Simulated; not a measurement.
Charge transition levels of Si started on a Ga site in wurtzite GaN

Supercell of 96 atoms (a = 9.548 Å, b = 11.025 Å, c = 10.371 Å, α = 90.00°, β = 90.00°, γ = 90.00°), the single k point (¼, ¼, ¼) without its symmetry partners, the program with PAW and plane waves, without spin–orbit coupling. Each charge state was relaxed with PBEsol; other functionals are single points on PBEsol atoms; where several starts ran, each row takes the lowest. The valence top and gap of the host come from its small cell on a dense mesh, with the band extrema sought between the mesh points, lined up by the mean potential. Energies hold the monopole and alignment terms (assumed dielectric constant 9.5) and put the Fermi level at the host's valence top.

Measured values that the calculation tries to reproduce:

- GaN: 27 meV; ionisation energy of isolated Si shallow donor (D0) below conduction band minimum, low-concentration limit; Extrapolated to the low-doping limit from Hall activation energies of Si-doped samples; the lightest doped sample itself gives about 21.5 meV (Properties of metal-insulator transition and electron spin relaxation in GaN:Si, 2010)

PBEsol (host gap 1.87 eV):

```tsv
charge	energy less that of q = +2 (eV)	moment (μB)	nearest atoms to the placed atom or the middle of the vacant sites (Å)
+2*	0.000	0.9	N 1.79, N 1.79, N 1.79, N 1.79
+1	-0.655	0 (no spin)	N 1.79, N 1.79, N 1.79, N 1.79
0*	1.965	0.0	N 1.78, N 1.79, N 1.79, N 1.79
−1*	4.888	0 (no spin)	N 1.78, N 1.79, N 1.79, N 1.79
```

Problem. Where do the PBEsol transition levels lie? A level (q/q′) is [E(q′) − E(q)]/(q − q′).

Solution. Among the charges computed, from the valence top: (+2/+1) at -0.65 eV (with a starred state), below the gap; (+1/0) at 2.62 eV (with a starred state), above the gap; (0/−1) at 2.92 eV (with a starred state), above the gap.

r²SCAN (host gap 2.35 eV):

```csv
charge,energy less that of q = +2 (eV),moment (μB),nearest atoms to the placed atom or the middle of the vacant sites (Å)
+2*,0.000,1.0,"N 1.79, N 1.79, N 1.79, N 1.79"
+1,-0.643,0 (no spin),"N 1.79, N 1.79, N 1.79, N 1.79"
0*,2.435,0.6,"N 1.78, N 1.79, N 1.79, N 1.79"
−1*,5.818,0 (no spin),"N 1.78, N 1.79, N 1.79, N 1.79"
```

Problem. Where do the r²SCAN transition levels lie? A level (q/q′) is [E(q′) − E(q)]/(q − q′).

Solution. Among the charges computed, from the valence top: (+2/+1) at -0.64 eV (with a starred state), below the gap; (+1/0) at 3.08 eV (with a starred state), above the gap; (0/−1) at 3.38 eV (with a starred state), above the gap.

* the charge sits partly or wholly in a band of the host, so this cell can't place a level with this state, and a match or miss with it says little.

A level within a few tenths of an eV of an edge may be shallow, or near the edge only because that functional's gap is too small. A cell of this size at one k point can't place a shallow carrier.

Semilocal functionals tend to spread a hole or an electron that a hybrid traps.

By PBEsol the host's top filled band at this k point lies 0.13 eV below the valence top and its lowest empty band 1.00 eV above the conduction edge. By r²SCAN the host's top filled band at this k point lies 0.14 eV below the valence top and its lowest empty band 0.98 eV above the conduction edge. A charge in those bands shifts the levels by as much, and the point-charge term doesn't apply to it.

A level outside the gap means that one of its two charge states isn't stable for a Fermi level in the gap, in this cell.

Against the measurements:

```csv
level of theory,level,counted,calculated (eV),measured (eV),miss (eV),"wall time of one state, shared host"
PBEsol,(+1/0),below this functional's conduction edge,-0.75 (outside this gap) (with a marked state),0.027,-0.78,9.4 s on NVIDIA GB300 (relaxation)
r²SCAN,(+1/0),below this functional's conduction edge,-0.73 (outside this gap) (with a marked state),0.027,-0.76,4.3 s on NVIDIA GB200
```

Temperature, zero-point motion and, unless named, spin–orbit coupling are missing from the calculation, and the cell is finite; a miss isn't the functional's alone. A depth counted from an edge carries the error of the functional's gap, so a match can rest on a cancellation.

Silicon brings one valence electron more than the gallium it replaces. In the +1 state, electron counting leaves the Si–N bonding states filled and the surplus electron removed, the usual picture of a group 14 donor on a group 13 site. The Si–N distances of 1.79 Å in that state are shorter than the Ga–N bonds of the host, as expected from silicon's smaller covalent radius.

Taken literally, the (+1/0) levels above the gap would make silicon ionised even with the Fermi level at the conduction edge, whereas it is well known as a shallow donor with a weakly bound electron. The likely cause is the strongly dispersive, s-like conduction band: away from the zone centre, the added electron enters it far above its minimum. The flatter valence top suffers much less from the same sampling. The results are therefore compatible with shallow donor behaviour but don't establish a binding energy, nor does the similar miss of both functionals favour either one. Whether silicon prefers the gallium site to the nitrogen site remains untested.
